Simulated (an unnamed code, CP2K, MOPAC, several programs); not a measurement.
Energy against volume for SrHfN2, ordered on the rocksalt lattice (R-3m) with 4 atoms a cell, at fixed shape and fractional coordinates, computed by several methods (PBE and r2SCAN, where shown, with plane waves in the unnamed code); the cell shown is that of r2SCAN. With free coordinates or axes held, a curve is too stiff, and on another method's shape its minimum isn't the method's own volume. The symmetry is R-3m (No. 166, trigonal); conventional cell a = 3.341 Å, c = 17.711 Å, 14.27 Å³ an atom. Sr is surrounded by 6 N at 2.63 Å; Hf is surrounded by 6 N at 2.26 Å; N is surrounded by 3 Hf at 2.26 Å and 3 Sr at 2.63 Å. Computed, not measured; no magnetism was allowed, and whether the structure is a known phase isn't checked. Energies count from each curve's lowest point; fits are third-order Birch-Murnaghan.

```cif
data_structure
_symmetry_space_group_name_H-M 'R-3m:H'
_symmetry_Int_Tables_number 166
_cell_length_a 3.3412
_cell_length_b 3.3412
_cell_length_c 17.7113
_cell_angle_alpha 90.000
_cell_angle_beta 90.000
_cell_angle_gamma 120.000
_cell_volume 171.23
loop_
_atom_site_label
_atom_site_type_symbol
_atom_site_symmetry_multiplicity
_atom_site_Wyckoff_symbol
_atom_site_fract_x
_atom_site_fract_y
_atom_site_fract_z
_atom_site_occupancy
Sr1 Sr 3 a 0.00000 0.00000 0.00000 1
Hf1 Hf 3 b 0.66667 0.33333 0.83333 1
N1 N 6 c 0.33333 0.66667 0.89947 1
```

Question: PBE/SZV (CP2K), on the shape of the cell shown, gives

| V (Å³/atom) | E (meV/atom) |
| --- | --- |
| 12.557 | 297.91 |
| 13.413 | 120.97 |
| 14.269 | 29.44 |
| 15.125 | 0.00 |
| 15.982 | 15.48 |

What equilibrium volume and bulk modulus follow?

Answer: V₀ = 15.22 Å³ an atom and B₀ = 144 GPa.

Question: PBE, on the shape of its own relaxed cell, gives
```
V (Å³/atom)  E (meV/atom)
     13.596         29.25
     14.030          6.91
     14.464          0.00
     14.898          6.28
     15.332         23.86
```
What equilibrium volume and bulk modulus follow?

Answer: V₀ = 14.46 Å³ an atom and B₀ = 162 GPa.

light PBE (260 eV and a coarse mesh), on the shape of the cell shown:

| V (Å³/atom) | E (meV/atom) |
| --- | --- |
| 13.128 | 80.77 |
| 13.699 | 18.26 |
| 14.269 | 0.00 |
| 14.840 | 7.50 |
| 15.411 | 33.26 |
| 15.982 | 64.45 |

The points scatter about the fit by more than 0.3 meV an atom, since at so low a cutoff the number of plane waves jumps with the volume, so no fit is quoted.

PM7 (MOPAC), on the shape of the cell shown, as a cluster of 108 atoms at the zone centre:
```
V (Å³/atom)  E (meV/atom)
     12.557        161.32
     13.413          0.00
     14.269         21.72
     15.125        152.15
     15.982        370.35
```
The points scatter about the fit by more than 0.3 meV an atom, so no fit is quoted.

Question: r2SCAN, on the shape of its own relaxed cell, gives
```
V (Å³/atom)  E (meV/atom)
     13.413         31.17
     13.841          7.38
     14.269          0.00
     14.697          6.66
     15.125         25.34
```
What equilibrium volume and bulk modulus follow?

Answer: V₀ = 14.27 Å³ an atom and B₀ = 175 GPa.

Wall time of the runs, where recorded: PBE single point in the unnamed code (11 runs, 4 atoms), 0.55 to 2.8 s each on 2 threads; r2SCAN single point in the unnamed code (5 runs, 4 atoms), 6.5 to 7.4 s each on 2 threads. They ran on Arm Neoverse V2. The hosts were shared, and the unnamed code was a development build.
